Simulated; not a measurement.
**Ta2MnSb2O: from a guess to a relaxed structure**

All numbers below come from DFT PBE, scalar-relativistic, plane waves, PAW. Cutoff 420 eV, Gaussian smearing, Γ-centred meshes. Cell and atoms relax first on a coarse mesh, the cell is then made exact in the group found at 0.06 to 0.08 Å, and last on a converged mesh; the steps can't lower the symmetry of their start. Collinear spin, starting moments Mn 4.0 μB.

The guess for Ta2MnSb2O is an ordering in P-6m2 (No. 187): Ta/Mn share the Nb sites of a database cell of NbS and Sb/O on S. Its size is a rough estimate.

```xyz
6
Lattice="3.5989 0.0000 0.0000 -1.7995 3.1168 0.0000 0.0000 0.0000 10.3133" Properties=species:S:1:pos:R:3 pbc="T T T"
Ta    1.7995    1.0389    8.5945
Ta    1.7995    1.0389    1.7189
Mn    1.7995    1.0389    5.1567
Sb    0.0000    0.0000    3.4378
Sb    0.0000    0.0000    6.8756
O     0.0000    0.0000    0.0000
```

Energies over the elements count from the elements' standard structures at the same level (O₂ as a molecule), with no fitted energy shifts.

Q: What does it relax into?

A: The symmetry stays P-6m2 (No. 187). The volume per atom shrinks by 14.0 %, from 19.3 to 16.6 Å³. The shortest distance goes from 2.70 Å (Mn–Sb, Ta–O and Ta–Sb) to 2.35 Å (Ta–O). The ratio c/a of the conventional cell changes by a factor of 1.14. Conventional cell: a = 3.276 Å, c = 10.709 Å. Ta is surrounded by 3 O at 2.35 Å, 1 Ta at 2.78 Å and 3 Sb at 2.85 Å; Mn has 6 Sb at 2.64 Å; around Sb lie 3 Mn at 2.64 Å and 3 Ta at 2.85 Å; around O lie 6 Ta at 2.35 Å.

```
CELL_PARAMETERS angstrom
3.27612 0.00000 0.00000
-1.63806 2.83720 0.00000
0.00000 0.00000 10.70892
ATOMIC_POSITIONS crystal
Ta 0.66667 0.33333 0.87008
Ta 0.66667 0.33333 0.12992
Mn 0.66667 0.33333 0.50000
Sb 0.00000 0.00000 0.32840
Sb 0.00000 0.00000 0.67160
O 0.00000 0.00000 0.00000
```

Q: How does it come out in energy, and is it a metal?

A:

| Item | Value |
| --- | --- |
| Energy over the elements | −0.11 eV/atom |
| Gap on the 12×12×4 mesh of the 6-atom cell | 0 eV (a metal) |
| Net moment per atom | 0.33 μB |
| Moment by site | Mn 2.1 μB |

The last run used collinear spin and Gaussian smearing of 0.10 eV. These runs have no spin–orbit coupling, which can matter for Sb and Ta. No Hubbard U is applied to the 3d shell of Mn. The magnetic state reached may not be the lowest. Symmetry constrained the relaxation, so the result can be a saddle point. Another cell of the same search, in P4mm, lies 144 meV/atom lower, so this cell isn't the stable form at this level. Site moments count only spheres around the atoms; the net moment includes the space between them.

Timing: 3 of the runs behind this (PBE cell relaxation; inputs of 6 atoms) took 2.1 to 17 min of wall time each, on one thread of Arm Neoverse N1. Launch command: `dft run input.yaml --threads 1 --pin off --max-ram 2560MiB --backend cpu --events-out ev --progress --plain --runs-dir out`. The hosts were shared, so the times are rough. The program was a development build.
